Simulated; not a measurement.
Computed with an electronic-structure code, DFT PBE, scalar-relativistic, plane waves, PAW. Settings: cutoff 420 eV, Γ-centred meshes spaced at most about 0.3 Å⁻¹, and about 0.25 Å⁻¹ or finer for metals (2π included), Gaussian smearing. Collinear spin in cells that started with moments and kept them past the coarse steps, no spin elsewhere.

These are static total energies at zero pressure. All come from trial cells, and lower structures may exist.

Task: Order these relaxed structures of TaTiF4 by energy, lowest first, with the energy over the lowest of them.
1.

Space group F-43m (No. 216). a = 6.420 Å, b = 6.420 Å, c = 6.420 Å, α = 90.00°, β = 90.00°, γ = 90.00°
```json
{"atom": "Ti", "site": "4d", "symmetry": "-43m", "x": "0.2500", "y": "0.2500", "z": "0.7500"}
{"atom": "Ta", "site": "4b", "symmetry": "-43m", "x": "0.5000", "y": "0.0000", "z": "0.0000"}
{"atom": "F", "site": "16e", "symmetry": ".3m", "x": "0.3748", "y": "0.1252", "z": "0.3748"}
```

2.

Space group P4/mmm (No. 123). a = 3.026 Å, b = 3.026 Å, c = 9.211 Å, α = 90.00°, β = 90.00°, γ = 90.00°
```csv
atom,site,symmetry,x,y,z
Ti,1b,4/mmm,0.0000,0.0000,0.5000
Ta,1a,4/mmm,0.0000,0.0000,0.0000
F,1c,4/mmm,0.5000,0.5000,0.0000
F,2h,4mm,0.5000,0.5000,0.2470
F,1d,4/mmm,0.5000,0.5000,0.5000
```

Result: 2 (0 meV/atom), 1 (290 meV/atom). Forms: 2 P4/mmm, moments up to 1.2 μB; 1 F-43m, moments up to 0.4 μB. Counting F atoms around Ta and Ti (those within 1.25 times the shortest such distance or 1.15 times the sum of covalent radii; the shortest distance is added where it is long for a bond): cell 2 has Ta 4, Ti 4; cell 1 has Ta 12, Ti 12 from 2.7 Å.

These runs have no spin–orbit coupling, which can matter for Ta. In such compounds of Ti a zero gap at this level may well be an artefact, since no Hubbard U is applied. The magnetic state reached may not be the lowest. Cells relaxed within their symmetry can be saddle points. Some types were kept out of the candidates beforehand, so the set may lack a known form.

Of two of the runs behind this (PBE cell relaxation; inputs of 6 atoms), the shorter took 78 s of wall time and the longer 5.5 min, on one thread of Intel Xeon Platinum 8259CL (Skylake/Cascade Lake). Launch command: `dft run input.yaml --threads 1 --pin off --max-ram 2560MiB --backend cpu --events-out ev --progress --plain --runs-dir out`. The hosts were shared, so the times are rough. The program was a development build.
